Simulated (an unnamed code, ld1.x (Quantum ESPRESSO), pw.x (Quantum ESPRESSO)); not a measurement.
# boron: does the TM potential hold in the solid?

* Element: B (Z = 5)
* Generator: ld1.x (Quantum ESPRESSO) 7.5
* Type: norm-conserving Troullier–Martins (Kleinman–Bylander form)
* Functional: PBEsol
* Relativity: scalar-relativistic
* Frozen core: [He]
* Valence charge: 3
* Reference configuration: 2s2 2p1
* Partial waves: 2s (bound): rc 1.35 bohr; 2p (bound): rc 4.20 bohr; 3d channel at 0.45 Ry: rc 3.70 bohr
* Local potential: all-electron potential smoothed inside 3.15 bohr (lloc = -1)
* Core correction: none

Atomic tests: cutoffs needed: 21 Ry and 55 Ry (the cutoffs (Ry, on a coarse ladder) from which the occupation-weighted sum of valence levels, in a spherical-Bessel basis at the reference potential, stays within 10 and 1 mRy of its value at 400 Ry); ghost test: no extra level below or beside the all-electron valence levels (s, p, d, f tested) (spherical-Bessel basis up to 400 Ry, 20 bohr box); configuration tests: 1 of 7 tests not solved or not reliable.

Crystal test: diamond B in pw.x 7.5, no spin, 11³ k-points, Fermi–Dirac smearing 0.01 Ry, cutoffs 70/280 Ry. The lattice is a test structure that the element need not adopt, and mesh and smearing are coarse.

pw.x input:

```
&control
  calculation='scf', prefix='x', pseudo_dir='./', outdir='./tmp', tstress=.true., disk_io='none'
/
&system
  ibrav=0, nat=2, ntyp=1, ecutwfc=70, ecutrho=280, nbnd=10,
  occupations='smearing', smearing='fd', degauss=0.01
/
&electrons
  conv_thr=1e-09, mixing_beta=0.4, electron_maxstep=70
/
ATOMIC_SPECIES
B 1.0 B.UPF
CELL_PARAMETERS angstrom
  0.00000000 2.01620173 2.01620173
  2.01620173 0.00000000 2.01620173
  2.01620173 2.01620173 0.00000000
ATOMIC_POSITIONS crystal
B 0.0000 0.0000 0.0000
B 0.2500 0.2500 0.2500
K_POINTS automatic
11 11 11 0 0 0
```

```bash
pw.x < B.scf.in > B.scf.out
```

**Question.** How does the run end?

**Answer.** It converges; the pressure is -68.15 GPa against 0.07 GPa from all-electron LAPW. The largest radius (4.20 bohr) exceeds half the bond length (1.65 bohr), so the spheres overlap, which is one possible source of error among others. This is a poor potential for the solid. Atomic configuration tests: 1 of 7 tests not solved or not reliable. The log shows:

```
     number of electrons       =         6.00
     number of Kohn-Sham states=           10
     kinetic-energy cutoff     =      70.0000  Ry
     charge density cutoff     =     280.0000  Ry
     scf convergence threshold =      1.0E-09
     Exchange-correlation= PBESOL
     number of k points=    56  Fermi-Dirac smearing, width (Ry)=  0.0100
     iteration #  1     ecut=    70.00 Ry     beta= 0.40
     total energy              =     -11.31772280 Ry
     estimated scf accuracy    <       0.03795371 Ry
     iteration #  2     ecut=    70.00 Ry     beta= 0.40
     total energy              =     -11.31877655 Ry
     estimated scf accuracy    <       0.01206242 Ry
     iteration #  3     ecut=    70.00 Ry     beta= 0.40
     total energy              =     -11.31938861 Ry
     estimated scf accuracy    <       0.00012064 Ry
     iteration #  4     ecut=    70.00 Ry     beta= 0.40
     total energy              =     -11.31940999 Ry
     estimated scf accuracy    <       0.00000398 Ry
     iteration #  5     ecut=    70.00 Ry     beta= 0.40
     total energy              =     -11.31941040 Ry
     estimated scf accuracy    <       0.00000015 Ry
     iteration #  6     ecut=    70.00 Ry     beta= 0.40
     total energy              =     -11.31941045 Ry
     estimated scf accuracy    <          7.1E-09 Ry
     iteration #  7     ecut=    70.00 Ry     beta= 0.40
     the Fermi energy is     5.1491 ev
!    total energy              =     -11.31941045 Ry
     estimated scf accuracy    <          1.1E-11 Ry
     smearing contrib. (-TS)   =      -0.00465811 Ry
     The total energy is F=E-TS. E is the sum of the following terms:
     one-electron contribution =       5.10471895 Ry
     hartree contribution      =       0.48234287 Ry
     xc contribution           =      -4.17732508 Ry
     ewald contribution        =     -12.72448907 Ry
     convergence has been achieved in   7 iterations
          total   stress  (Ry/bohr**3)                   (kbar)     P=     -681.54
     Message from routine punch:
     Nothing written, as per user request (disk_io='none')
```

Cost: one of the runs behind this took 1.7 s of wall time on one thread of Arm Neoverse V1. The machine was shared with other jobs.
